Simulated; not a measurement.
Stackings of close-packed layers of MgSe (tetrahedral net, letters for double layers), each relaxed to a stress under 0.05 GPa; h and k mark layers whose two neighbours have the same or different letters; energies count from the stacking AB (P6_3mc).

Theory: DFT PBE, scalar-relativistic, plane waves, PAW.

Cutoff 420 eV; k points 6×6×1 on the computed 16-atom cell (Γ-centred); Gaussian smearing, width 0.02 eV; no spin polarisation.

Start (ABABCBCB (hhhkhhhk)):

```yaml
crystal:
  lattice:
    - [4.25659, 0.00000, 0.00000]
    - [-2.12830, 3.68632, 0.00000]
    - [0.00000, 0.00000, 27.47064]
  atoms:
    - { symbol: Mg, position: [0.00000, 0.00000, 0.00000] }
    - { symbol: Se, position: [0.00000, 0.00000, 0.09375] }
    - { symbol: Mg, position: [0.33333, 0.66667, 0.12500] }
    - { symbol: Se, position: [0.33333, 0.66667, 0.21875] }
    - { symbol: Mg, position: [0.00000, 0.00000, 0.25000] }
    - { symbol: Se, position: [0.00000, 0.00000, 0.34375] }
    - { symbol: Mg, position: [0.33333, 0.66667, 0.37500] }
    - { symbol: Se, position: [0.33333, 0.66667, 0.46875] }
    - { symbol: Mg, position: [0.66667, 0.33333, 0.50000] }
    - { symbol: Se, position: [0.66667, 0.33333, 0.59375] }
    - { symbol: Mg, position: [0.33333, 0.66667, 0.62500] }
    - { symbol: Se, position: [0.33333, 0.66667, 0.71875] }
    - { symbol: Mg, position: [0.66667, 0.33333, 0.75000] }
    - { symbol: Se, position: [0.66667, 0.33333, 0.84375] }
    - { symbol: Mg, position: [0.33333, 0.66667, 0.87500] }
    - { symbol: Se, position: [0.33333, 0.66667, 0.96875] }
```

Problem. What does the relaxation give?

Solution. The free energy falls by 1 meV/atom.

| Property | Result |
| --- | --- |
| excess energy (meV/atom) | 1.4 |
| spacing of like layers (Å) | 3.440 |
| a (Å) | 4.253 |
| gap on the mesh (eV) | 2.55 |

Relaxed structure:
```
CELL_PARAMETERS angstrom
4.25255 0.00000 0.00000
-2.12628 3.68282 0.00000
0.00000 0.00000 27.51900
ATOMIC_POSITIONS crystal
Mg 0.00000 0.00000 0.99988
Se 0.00000 0.00000 0.09429
Mg 0.33333 0.66667 0.12471
Se 0.33333 0.66667 0.21915
Mg 0.00000 0.00000 0.24959
Se 0.00000 0.00000 0.34402
Mg 0.33333 0.66667 0.37437
Se 0.33333 0.66667 0.46899
Mg 0.66667 0.33333 0.49988
Se 0.66667 0.33333 0.59429
Mg 0.33333 0.66667 0.62471
Se 0.33333 0.66667 0.71915
Mg 0.66667 0.33333 0.74959
Se 0.66667 0.33333 0.84402
Mg 0.33333 0.66667 0.87437
Se 0.33333 0.66667 0.96899
```

The run took 4.2 min on 1 thread of AMD EPYC 7R43 64-Core Processor (Zen 3), on a shared host, peak memory 0.93 GiB.

The reference crystal is the wurtzite form of MgSe, which isn't its usual structure.